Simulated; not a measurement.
Level of theory: DFT PBE, scalar-relativistic, plane waves, PAW. All cells share a 420 eV cutoff and Γ-centred k meshes spaced at most about 0.3 Å⁻¹ (about 0.25 or finer for metals, 2π included). Spin is collinear.

Formation energies are uncorrected and refer to the elements' standard structures at the same level.

These are static total energies at zero pressure. Larger cells and other orderings weren't all tried, so the list isn't exhaustive. These runs have no spin–orbit coupling, which can matter for Te. The reference form of Te is held partly by dispersion forces, which this level lacks. The magnetic state reached may not be the lowest.

A search for ScTiTe3 gave 7 distinct relaxed structures. Coordination counts Te atoms around Sc and Ti (those within 1.25 times the shortest such distance or 1.15 times the sum of covalent radii, 1.27 where that leaves under three; the shortest distance is added where it exceeds 1.18 times the sum of covalent radii). Cells relaxed within their symmetry can be saddle points.

Question: What is the best candidate for ScTiTe3?

Answer: The one with space group R-3 (No. 148), reached from: a cell proposed by chemical analogy. It has a = 6.925 Å, c = 20.352 Å, 28.2 Å³/atom, no gap on the mesh, site moments summing to 0.07 μB/atom. Sc on its first site has 6 Te at 2.90 Å and 2 Ti at 3.31 Å; around Sc on its second site lie 6 Te at 2.89 Å; Ti has 6 Te at 2.83–2.84 Å and 1 Sc at 3.31 Å; around Te lie 2 Ti at 2.83–2.84 Å and 2 Sc at 2.89–2.90 Å. Its energy over the elements is −0.95 eV/atom. Whether it is stable depends on the other phases of the system, which aren't compared here. An observed structure of this formula, if there is one, may be missing.

```xyz
10
Lattice="3.4625 1.9991 6.7840 -3.4625 1.9991 6.7840 0.0000 -3.9981 6.7840" Properties=species:S:1:pos:R:3 pbc="T T T"
Sc    0.0000    0.0000    0.0000
Sc    0.0000    0.0000   10.1760
Ti    0.0000    0.0000   17.0373
Ti    0.0000    0.0000    3.3147
Te   -2.3541   -0.0567    8.4983
Te    1.1280    2.0670    8.4983
Te   -1.2261    2.0104   11.8537
Te    1.2261   -2.0104    8.4983
Te   -1.1280   -2.0670   11.8537
Te    2.3541    0.0567   11.8537
```

Question: How much higher is the R3m structure with 29.0 Å³/atom and coordination Sc 6, Ti 6 (reached from: a cell proposed by chemical analogy)?

Answer: 82 meV/atom. It has no gap on its mesh. It has parallel moments up to 0.7 μB.

Question: How much higher is the Pm-3m structure with 30.3 Å³/atom and coordination Sc 12 from 3.8 Å, Ti 6 (reached from: PrCoO3 type (Pm-3m))?

Answer: 0.79 eV/atom. It has the cubic perovskite type. It has no gap on its mesh. It has parallel moments up to 0.6 μB.

Some candidate types were left out of the draw beforehand, so a known form may be missing.
